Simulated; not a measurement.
Theory: DFT PBE, scalar-relativistic, plane waves, PAW. Several structures of Si₄IrPt₂ from a search were relaxed, and the powder pattern of one of them was computed from 10° to 70° in 2θ (λ = 1.5406 Å).

Cu Kα1 powder pattern (kinematic, no thermal factors).
```tsv
2θ (°)	relative intensity
17.63	40
18.95	32
25.99	18
26.92	15
32.36	100
35.70	15
38.43	74
40.72	14
42.58	19
43.19	8
45.27	64
46.99	8
53.46	19
54.74	6
55.48	26
57.23	10
58.46	4
58.69	7
59.17	2
62.04	4
62.26	2
62.72	3
65.71	28
67.74	9
68.86	13
```

Question: Which structure gives it?
A.

Space group P-6m2 (No. 187). a = 3.620 Å, b = 3.620 Å, c = 10.410 Å, α = 90.00°, β = 90.00°, γ = 120.00°
```tsv
atom	site	symmetry	x	y	z
Si	2h	3m.	0.3333	0.6667	0.8758
Si	2h	3m.	0.3333	0.6667	0.3864
Ir	1e	-6m2	0.6667	0.3333	0.0000
Pt	2i	3m.	0.6667	0.3333	0.2687
```

B.

Space group C2/m (No. 12). a = 11.919 Å, b = 3.649 Å, c = 5.162 Å, α = 90.00°, β = 94.59°, γ = 90.00°
```csv
atom,site,symmetry,x,y,z
Si,4i,m,0.1803,0.0000,0.8186
Si,4i,m,0.4550,0.0000,0.6954
Ir,2a,2/m,0.0000,0.0000,0.0000
Pt,4i,m,0.1969,0.0000,0.3216
```

C.

Space group P4mm (No. 99). a = 4.681 Å, b = 4.681 Å, c = 5.026 Å, α = 90.00°, β = 90.00°, γ = 90.00°
| atom | site | symmetry | x | y | z |
| --- | --- | --- | --- | --- | --- |
| Si | 1a | 4mm | 0.0000 | 0.0000 | 0.3357 |
| Si | 2c | 2mm. | 0.5000 | 0.0000 | 0.0225 |
| Si | 1b | 4mm | 0.5000 | 0.5000 | 0.7089 |
| Ir | 1a | 4mm | 0.0000 | 0.0000 | 0.8614 |
| Pt | 2c | 2mm. | 0.5000 | 0.0000 | 0.5085 |

Answer: C. Its strongest line, at 2θ = 32.36°, has d = λ/(2 sin θ) = 2.764 Å and is the (1 1 1) reflection of the conventional P4mm cell with a = 4.681 Å, c = 5.026 Å. The others have their strongest lines at 21.9° (C2/m); 28.4° (P-6m2). In energy it lies 191 meV/atom above the lowest of those shown.

These are computed cells and needn't be stable.

Cost: 3 of the runs behind this (PBE cell relaxation; inputs of 7 atoms) needed 86 s to 3.2 min of wall time each, on one thread of Intel Xeon Platinum 8488C (Sapphire Rapids). Launch command: `dft run input.yaml --threads 1 --pin off --max-ram 2560MiB --backend cpu --events-out ev --progress --plain --runs-dir out`. The hosts were shared, and the program was a development build.
